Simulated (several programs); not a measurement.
# Many methods on one cell: MgZnTe₂ (ordering on wurtzite)

An ordered 4-atom cell of MgZnTe₂ on the wurtzite lattice (P3m1), relaxed with r2SCAN in the unnamed code, was computed with several methods. The symmetry is P3m1 (No. 156, trigonal); a = 4.432 Å, c = 7.330 Å in the conventional setting, 31.18 Å³ an atom. Mg has 4 Te at 2.75–2.81 Å; Zn has 4 Te at 2.65–2.70 Å; Te has 3 Zn at 2.70 Å and 1 Mg at 2.81 Å; Te has 1 Zn at 2.65 Å and 3 Mg at 2.75 Å. The cell comes from a prototype generator: it can be a known phase or a hypothetical one. Spin polarisation is off.

```
Mg Zn Te
1.0
     4.43228    0.00000    0.00000
    -2.21614    3.83846    0.00000
     0.00000    0.00000    7.32996
Mg Zn Te
1 1 2
Cartesian
  0.0000 2.5590 0.0115
  2.2161 1.2795 3.6705
  0.0000 2.5590 2.8203
  2.2161 1.2795 6.3251
```

Gaps and times are for a single point on this cell; volume and bulk modulus come from each method's own relaxation or energy curve at fixed shape, which is too stiff where a cell has free coordinates or axes. Times are rough, from shared hosts (Arm Neoverse V1; Arm Neoverse V2), and each method has its own mesh and cell size. A double dagger marks a value from a curve with shape and coordinates held. A star marks a curve whose lowest point is an end point. PM6 (MOPAC), PM7 (MOPAC), GFN1-xTB (tblite), GFN2-xTB (tblite) treat a cluster of cells at its zone centre, which samples few k points: where these miss a band edge, the gap comes out too large for that reason alone. Gaps from k meshes are read at a limited set of points (mesh, symmetry points, PBE's band edges), so each method's own least gap may be somewhat smaller. xTB and the PM methods were fitted mostly to molecules, and can miss a solid's gap by electronvolts. Minimal bases can be far off for gaps. Times of the plane-wave ladder aren't listed, since it ran on unlike processors and cards. GLLB-SC's gap includes the derivative discontinuity. G0W0 is at finite bands, cutoff and mesh. d marks a direct gap, i an indirect one (no mark: not told apart), a dash a value that wasn't computed or didn't pass its checks.

| method | kind | gap (eV) | own volume (Å³/atom) | bulk modulus (GPa) | atoms computed | processor time |
| --- | --- | --- | --- | --- | --- | --- |
| PM7 (MOPAC) | semi-empirical | 10.01 | – | – | cluster | – |
| PM6 (MOPAC) | semi-empirical | 6.76 | – | – | cluster | – |
| GFN1-xTB (tblite) | tight binding | 1.17 | 29.73‡ | 51‡ | cluster | – |
| light PBE (260 eV and a coarse mesh) | light plane-wave | 1.33 d | – | – | 4 | 4.4 s |
| GFN2-xTB (tblite) | tight binding | 2.01 | 33.05‡ | 38‡ | cluster | – |
| PBE | semilocal | 1.31 d | 32.01 | 38‡ | 4 | – |
| PBE/SZV (CP2K) | small basis | 1.61 d | 34.02*‡ | 31*‡ | 4 | – |
| PBE/single zeta (GPAW) | small basis | 1.34 d | – | – | 4 | – |
| PBE/DZVP (CP2K) | small basis | 1.33 d | 32.64‡ | 35‡ | 4 | – |
| r2SCAN | semilocal | 1.83 d | 31.18 | 43‡ | 4 | – |
| GLLB-SC (GPAW) | model potential | 2.17 | – | – | 4 | – |
| G0W0@PBE (140 eV screening cutoff) | many-body | 2.29 | – | – | 4 | – |

Against r2SCAN (1.83 eV) and with closed or daggered gaps left aside, the nearest gap at the points sampled is that of GFN2-xTB (tblite) (+0.18 eV) and the farthest that of PM7 (MOPAC) (+8.18 eV). r2SCAN is only a yardstick of convenience: semilocal gaps usually lie below measured ones, which GLLB-SC and hybrids aim to mend.

Volumes against r2SCAN's: PBE +2.7 %.

Spin-orbit coupling is left out, which matters wherever the heavy atoms make up the band edges.
